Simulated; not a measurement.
# ThTe (CsCl type): zero-pressure volume and bulk modulus with BLYP + D3(BJ)

The task here is to estimate one member of a computed series from the others.

Computed with an electronic-structure code (DFT BLYP + D3(BJ), scalar-relativistic, plane waves, PAW, unless a step's input says otherwise).

## The starting structure

The structure is cubic, space group Pm-3m (No. 221). Conventional cell: a = 3.827 Å, b = 3.827 Å, c = 3.827 Å, α = 90.00°, β = 90.00°, γ = 90.00°. Th (site symmetry m-3m) has 8 Te at 3.31 Å as nearest neighbours. Around Te (site symmetry m-3m) lie 8 Th at 3.31 Å.

Coordinates:

```cif
data_structure
_symmetry_space_group_name_H-M 'P 1'
_symmetry_Int_Tables_number 1
_cell_length_a 3.8270
_cell_length_b 3.8270
_cell_length_c 3.8270
_cell_angle_alpha 90.000
_cell_angle_beta 90.000
_cell_angle_gamma 90.000
_cell_volume 56.05
loop_
_atom_site_label
_atom_site_type_symbol
_atom_site_fract_x
_atom_site_fract_y
_atom_site_fract_z
_atom_site_occupancy
Th1 Th 0.00000 0.00000 0.00000 1
Te1 Te 0.50000 0.50000 0.50000 1
```

At PBE, an earlier run found 1.43 GPa for this cell of 28.025 Å³/atom (6×6×6 mesh), metallic.

The first run:

The input, input.yaml:

```yaml
crystal:
  lattice:
    - [3.8270006763, 0.0, 0.0]
    - [0.0, 3.8270006763, 0.0]
    - [0.0, 0.0, 3.8270006763]
  atoms:
    - { symbol: Th, position: [0.0, 0.0, 0.0] }
    - { symbol: Te, position: [0.5, 0.5, 0.5] }
basis:
  ecutwfc: 420
  ecutrho_ratio: 4
kpoints:
  mp_grid: { grid: [6, 6, 6] }
hamiltonian:
  xc: blyp
  dispersion: d3bj
scf:
  occupations: { method: gaussian, width: 0.05 }
output:
  forces: true
  stress: true
  eigenvalues: true
```

On the command line:

```bash
$ dft run input.yaml --threads 4 --pin off --max-ram 6144MiB --backend cpu --events-out ev --progress --plain --runs-dir out
```

Among the steps run: At the given cell; Stepping to 27.913 Å³/atom; Stepping to 27.955 Å³/atom; Volume × 0.98 of the new zero; Volume × 1.02 of the new zero; Volume × 0.96 of the new zero; Volume × 1.04 of the new zero.

One table of the session follows, with a row left open; its other results are not shown here.

It belongs to the step «Energy and pressure against volume». 

```
volume (Å³/atom)  energy (meV/atom)  pressure (GPa)
          26.837              13.10            3.89
          27.396                  ?               ?
          27.955               0.00            0.00
          28.514               2.95           -1.66
          29.073              11.37           -3.14
```

**Question.** Estimate the row for volume (Å³/atom) = 27.396.

Worked estimate for «energy (meV/atom)». A straight line through the neighbours (26.837, 13.10) and (27.955, 0.00) gives 13.10 + (0.00 − 13.10) × (27.396 − 26.837) / (27.955 − 26.837) = 6.55; a parabola fitted to 3 rows on both sides gives 3.38.

As computed: energy (meV/atom): 3.17; pressure (GPa): 1.84. In «energy (meV/atom)» the line misses by +3.38 and the parabola by +0.21.

Time and hardware: 8 of the runs behind this (inputs of 2 atoms) needed 0.37 to 0.43 s of wall time each (median 0.42 s), on 4 threads of Intel Xeon 6975P-C (Granite Rapids). Among them: PBE single point, 0.37 s. The hosts were shared, so the times are rough. The program was a development build.
